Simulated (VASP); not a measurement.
# Si, effective masses: which settings are enough?

Si, Fd-3m (no. 227), 2 atoms in the cell. R2SCAN, spin-orbit coupling, effective masses by finite differences; PAW potentials Si (PBE set). VASP 6.6.1.

Wanted: masses at the band edges within 5 %; gap between the edges within 0.01 eV.

POSCAR:
```
Si
1.0
    0.0000000000      2.7218511865      2.7218511865
    2.7218511865      0.0000000000      2.7218511865
    2.7218511865      2.7218511865      0.0000000000
Si
2
Direct
    0.5000000000      0.5000000000      0.5000000000
    0.7500000000      0.7500000000      0.7500000000
```

The series start from Step in k (1/Å): 0.02; Cutoff ENCUT (eV): 500; k mesh: 7 × 7 × 7; SCF threshold EDIFF (eV): 1e-8. Each series keeps the choices made before it, and each single choice may use up half of a tolerance. Times cover all steps of a run.

## Step in k (1/Å)

| Step in k (1/Å) | Masses at the band edges, largest deviation | Gap between the edges (eV) | Time (s) |
|---|---|---|---|
| 0.1 | 22 % | 0.768 | 348 |
| 0.05 | 5.1 % | 0.768 | 347 |
| 0.02 | 0.68 % | 0.768 | 347 |
| 0.008 (reference) | 0 % | 0.768 | 344 |

Chosen: 0.02, the loosest value from which every tighter one stays within half of the tolerance.

## Cutoff ENCUT (eV)

| Cutoff ENCUT (eV) | Masses at the band edges, largest deviation | Gap between the edges (eV) | Time (s) |
|---|---|---|---|
| 300 | 15 % | 0.771 | 128 |
| 400 | 0.68 % | 0.768 | 322 |
| 500 | 0.011 % | 0.768 | 347 |
| 700 (reference) | 0 % | 0.768 | 689 |

Chosen: 400.

## k mesh

| k mesh | Masses at the band edges, largest deviation | Gap between the edges (eV) |
|---|---|---|
| 3 × 3 × 3 | 1.2 % | 0.728 |
| 5 × 5 × 5 | 0.2 % | 0.763 |
| 7 × 7 × 7 | 0.053 % | 0.768 |
| 9 × 9 × 9 | 0.021 % | 0.769 |
| 12 × 12 × 12 (reference) | 0 % | 0.769 |

Chosen: 7 × 7 × 7.

## SCF threshold EDIFF (eV)

| SCF threshold EDIFF (eV) | Masses at the band edges, largest deviation | Gap between the edges (eV) |
|---|---|---|
| 0.0001 | 0 % | 0.768 |
| 1e-6 | 0 % | 0.768 |
| 1e-8 (reference) | 0 % | 0.768 |

Chosen: 0.0001.

## All choices together

| Input | Masses at the band edges, largest deviation | Gap between the edges (eV) | Time (s) |
|---|---|---|---|
| program defaults, k points 0.5 per Å apart (naive) | 0.64 % | 0.759 | 24 |
| chosen settings | 0.68 % | 0.768 | 234 |
| reference settings throughout | 0 % | 0.769 | 1066 |

The tolerance is met.

Values of the reference run: Masses at the band edges: 0.2512, 0.2512, 0.2512, 0.1925, 0.1925, 0.1925, 0.1911, 0.1911, 0.9318 free-electron masses, hole edge first: the three principal ones of a single band, or those along x, y, z by size for each band that meets at the edge.

## The input

INCAR.step1:
```
PREC     = Accurate       # precision mode
ENCUT    = 400            # plane-wave cutoff, eV
EDIFF    = 1E-4           # SCF threshold, eV
ISMEAR   = 0              # smearing method
SIGMA    = 0.02           # smearing width, eV
LASPH    = True           # aspherical terms in the spheres
LREAL    = False          # projectors in reciprocal space
ALGO     = Normal         # electronic algorithm
NELM     = 120            # most SCF steps
LWAVE    = True           # write WAVECAR
LCHARG   = False          # write CHGCAR
NBANDS   = 20             # bands
KPAR     = 2            
METAGGA  = R2SCAN         # meta-GGA
LMIXTAU  = True         
LSORBIT  = True           # spin-orbit coupling
GGA_COMPAT= False        
MAGMOM   = 6*0            # initial moments
```

INCAR.step2, as INCAR.step1 but for:
```
+ ISTART = 1
+ LORBIT = 10
```

INCAR.step3, as INCAR.step2 but for:
```
- LWAVE = True
+ LWAVE = False
```

KPOINTS:
```
Automatic mesh
0
Gamma
  7 7 7
  0 0 0
```

KPOINTS_OPT.step1:
```
path GXWKGLUWLK,UX
16
line-mode
reciprocal
 0.0000000000  0.0000000000  0.0000000000  G
 0.5000000000  0.0000000000  0.5000000000  X

 0.5000000000  0.0000000000  0.5000000000  X
 0.5000000000  0.2500000000  0.7500000000  W

 0.5000000000  0.2500000000  0.7500000000  W
 0.3750000000  0.3750000000  0.7500000000  K

 0.3750000000  0.3750000000  0.7500000000  K
 0.0000000000  0.0000000000  0.0000000000  G

 0.0000000000  0.0000000000  0.0000000000  G
[... 6 lines left out ...]
 0.5000000000  0.2500000000  0.7500000000  W

 0.5000000000  0.2500000000  0.7500000000  W
 0.5000000000  0.5000000000  0.5000000000  L

 0.5000000000  0.5000000000  0.5000000000  L
 0.3750000000  0.3750000000  0.7500000000  K

 0.6250000000  0.2500000000  0.6250000000  U
 0.5000000000  0.0000000000  0.5000000000  X
```

KPOINTS_OPT.step2:
```
band edges and their surroundings
46
Reciprocal
  0.0000000000   0.0000000000   0.0000000000 1
  0.0000000000   0.0129958821   0.0129958821 1
 -0.0000000000  -0.0129958821  -0.0129958821 1
  0.0129958821   0.0000000000   0.0129958821 1
 -0.0129958821   0.0000000000  -0.0129958821 1
  0.0129958821   0.0129958821   0.0000000000 1
 -0.0129958821  -0.0129958821   0.0000000000 1
  0.0129958821   0.0129958821   0.0259917642 1
 -0.0129958821   0.0129958821  -0.0000000000 1
[... 30 lines left out ...]
  0.4285714300   0.4155755479   0.0129958821 1
  0.4285714300   0.4415673121  -0.0129958821 1
  0.4025796658   0.4155755479  -0.0129958821 1
  0.4377609064   0.4377609064   0.0183789528 1
  0.4193819536   0.4193819536  -0.0183789528 1
  0.4435777821   0.4435777821   0.0150063521 1
  0.4135650779   0.4135650779  -0.0150063521 1
```

KPOINTS_OPT.step3:
```
band edges and their surroundings
46
Reciprocal
  0.0000000000   0.0000000000   0.0000000000 1
  0.0000000000   0.0086639214   0.0086639214 1
 -0.0000000000  -0.0086639214  -0.0086639214 1
  0.0086639214   0.0000000000   0.0086639214 1
 -0.0086639214   0.0000000000  -0.0086639214 1
  0.0086639214   0.0086639214   0.0000000000 1
 -0.0086639214  -0.0086639214   0.0000000000 1
  0.0086639214   0.0086639214   0.0173278428 1
 -0.0086639214   0.0086639214   0.0000000000 1
[... 30 lines left out ...]
  0.4188321672   0.4101682458   0.0086639200 1
  0.4188321672   0.4274960886  -0.0086639228 1
  0.4015043244   0.4101682458  -0.0086639228 1
  0.4249584848   0.4249584848   0.0122526338 1
  0.4127058496   0.4127058496  -0.0122526365 1
  0.4288364019   0.4288364019   0.0100042334 1
  0.4088279325   0.4088279325  -0.0100042361 1
```

Commands (each step's output is kept before the next begins):
```
cat potpaw_PBE.64/Si/POTCAR > POTCAR
cp INCAR.step1 INCAR
cp KPOINTS_OPT.step1 KPOINTS_OPT
mpirun -np 2 vasp_ncl > vasp.out
cp INCAR.step2 INCAR
cp KPOINTS_OPT.step2 KPOINTS_OPT
mpirun -np 2 vasp_ncl > vasp.out
cp INCAR.step3 INCAR
cp KPOINTS_OPT.step3 KPOINTS_OPT
mpirun -np 2 vasp_ncl > vasp.out
```

Limits: very small steps in k measure the noise of the levels more than their curvature.

The chosen input took VASP 6.6.1 234 s on 2 cores (Intel Xeon 6975P-C (Granite Rapids)), a shared host.
